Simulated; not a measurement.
Ribbons are cut from the relaxed AlN monolayer (P-6m2, bond 1.80 Å, gap on the mesh 2.98 eV); N counts dimer lines (armchair) or zigzag chains, and the edge energy is per length, the mean of both edges over the sheet.

Theory: DFT PBEsol, scalar-relativistic, plane waves, PAW.

Cutoff 420 eV, Gaussian smearing of 0.05 eV, energies at zero smearing, symmetry of each start kept, collinear spin where a moment is listed.

| start | atoms | k mesh | edge energy (eV/Å) | period (Å) | gap on the mesh (eV) | size of the moment (μB per cell) |
| --- | --- | --- | --- | --- | --- | --- |
| zigzag, N = 4, edge spins started parallel | 8 | 1×1×17 | 0.809 | 3.184 | 0 | 0.87 |
| zigzag, N = 4 | 8 | 1×1×17 | 0.847 | 3.164 | 0 | - |
| armchair, N = 6 | 12 | 1×1×6 | 0.679 | 5.426 | 1.87 | - |

Spin polarisation was left out for AlN (a zero moment there is imposed), and a magnetic state may lie lower.

Edges run without spin may have a lower magnetic state.

Cost: 3 runs of about 7.4 core-minutes in all, on Intel Xeon 6975P-C (Granite Rapids) (shared hosts).